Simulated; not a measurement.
**Structure search for MgCd₂O₃**

Computed with DFT PBE, scalar-relativistic, plane waves, PAW. Settings: cutoff 420 eV, Γ-centred meshes spaced at most about 0.3 Å⁻¹, and about 0.25 Å⁻¹ or finer for metals (2π included), Gaussian smearing. No spin polarisation.

Formation energies are uncorrected and refer to the elements' standard structures at the same level (O₂ as a molecule).

Temperature and zero-point effects are left out. Larger cells and other orderings weren't all tried, so the list isn't exhaustive. Kohn–Sham gaps at this level usually fall short of measured ones.

Invented guesses were relaxed alike, and ends that match in structure were merged. ΔE counts from the first row. Coordination counts O atoms around Cd and Mg (those within 1.25 times the shortest such distance or 1.15 times the sum of covalent radii; the shortest distance is added where it is long for a bond). The ends were matched against large subsets of the Crystallography Open Database and the Materials Project, so a missing match doesn't prove that a structure is unreported.

```
#                          reached from  type and space group  atoms  Å³/atom            coordination  ΔE (meV/atom)  gap on mesh (eV)  in databases                                                checks
1  Mg and Cd ordered on rock salt sites       P-3m1 (No. 164)      6     12.2              Mg 6, Cd 6              0              0.60      no match  no imaginary mode at Γ (other wave vectors untested)
2  Mg and Cd ordered on rock salt sites      I4/mmm (No. 139)      6     12.5              Mg 6, Cd 6             39              0.30      no match                                                     -
3                PrAl3Ni2 type (P6/mmm)      P6/mmm (No. 191)      6     15.2  Mg 12 from 3.3 Å, Cd 6           1022              0.00      no match                                                     -
```

The lowest: Space group P-3m1 (No. 164), trigonal, a = 3.239 Å, c = 8.090 Å. Around Mg lie 6 O at 2.19 Å; Cd has 6 O at 2.35–2.38 Å; O on a site of symmetry 3m has 3 Mg at 2.19 Å and 3 Cd at 2.38 Å; O on a site of symmetry -3m has 6 Cd at 2.35 Å. Its energy over the elements is −1.522 eV/atom. It lies below the elements, which doesn't yet make it stable against other compounds or structures. An observed structure of this formula, if there is one, may be missing.

```yaml
crystal:
  lattice:
    - [3.23854, 0.00000, 0.00000]
    - [-1.61927, 2.80466, 0.00000]
    - [0.00000, 0.00000, 8.08961]
  atoms:
    - { symbol: Mg, position: [0.00000, 0.00000, 0.50000] }
    - { symbol: Cd, position: [0.66667, 0.33333, 0.82324] }
    - { symbol: Cd, position: [0.33333, 0.66667, 0.17676] }
    - { symbol: O, position: [0.33333, 0.66667, 0.64134] }
    - { symbol: O, position: [0.66667, 0.33333, 0.35866] }
    - { symbol: O, position: [0.00000, 0.00000, 0.00000] }
```

The second: Space group I4/mmm (No. 139), tetragonal, a = 3.285 Å, c = 13.847 Å. Mg has 2 O at 2.16 Å and 4 O at 2.32 Å; Cd has 5 O at 2.29–2.33 Å and 1 O at 2.47 Å; O on a site of symmetry 4/mmm is surrounded by 2 Cd at 2.29 Å and 4 Mg at 2.32 Å; O on a site of symmetry 4mm has 1 Mg at 2.16 Å, 4 Cd at 2.33 Å and 1 Cd at 2.47 Å. Counting O atoms around Cd and Mg, the first and the second both have Mg 6, Cd 6. Shaken at random and relaxed again, row 1 came back. Cells without such a test can be saddle points.

```cif
data_structure
_symmetry_space_group_name_H-M 'I4/mmm'
_symmetry_Int_Tables_number 139
_cell_length_a 3.2852
_cell_length_b 3.2852
_cell_length_c 13.8473
_cell_angle_alpha 90.000
_cell_angle_beta 90.000
_cell_angle_gamma 90.000
_cell_volume 149.45
loop_
_atom_site_label
_atom_site_type_symbol
_atom_site_symmetry_multiplicity
_atom_site_Wyckoff_symbol
_atom_site_fract_x
_atom_site_fract_y
_atom_site_fract_z
_atom_site_occupancy
Mg1 Mg 2 b 0.50000 0.50000 0.00000 1
Cd1 Cd 4 e 0.50000 0.50000 0.33461 1
O1 O 2 a 0.00000 0.00000 0.00000 1
O2 O 4 e 0.50000 0.50000 0.15619 1
```

Some types were kept out of the candidates beforehand, so the set may lack a known form.
